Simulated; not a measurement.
# Ionic part of the dielectric constant of CsH, mode by mode

Theory: DFT PBEsol, spin-orbit coupling, plane waves, PAW. Cutoff 420 eV, 6×6×6 k-points (Γ-centred), fixed occupations. Spin–orbit coupling included, no magnetic order. Phonons by linear response, acoustic sum rule imposed.

The structure is cubic, space group F-43m (No. 216). The conventional cell has a = 6.909 Å, b = 6.909 Å, c = 6.909 Å, α = 90.00°, β = 90.00°, γ = 90.00°. Around Cs (site symmetry -43m) lie 4 H at 2.99 Å. H (site symmetry -43m) is surrounded by 4 Cs at 2.99 Å.

The cell is the ideal cubic zincblende prototype; this isn't the usual structure of the compound.

The primitive cell has V = 82.46 Å³ and ε∞,xx = 2.612. Each polar mode adds Δε = (4.92064×10⁷/V)·S/ν² along x, with S its oscillator strength in e²/amu, ν in cm⁻¹ and V in Å³.

Q: From these modes, find each Δε and ε0,xx.
```csv
ν (cm⁻¹),S_xx (e²/amu)
471.1,0.993
```

A:
| ν (cm⁻¹) | Δε |
| --- | --- |
| 471.1 | 2.67 |

The sum is 2.670, so ε0,xx = 5.28; the run's tensor has 5.28.

Q: Where do the longitudinal modes lie for a wave vector along x?

A: At 670 cm⁻¹. The Lyddane–Sachs–Teller product Π(ν_LO/ν_TO)² = 2.02 matches ε0/ε∞ = 2.02.

Cost: 1 run of about 1.4 core-minutes, on Intel Xeon Platinum 8259CL (Skylake/Cascade Lake) (shared hosts).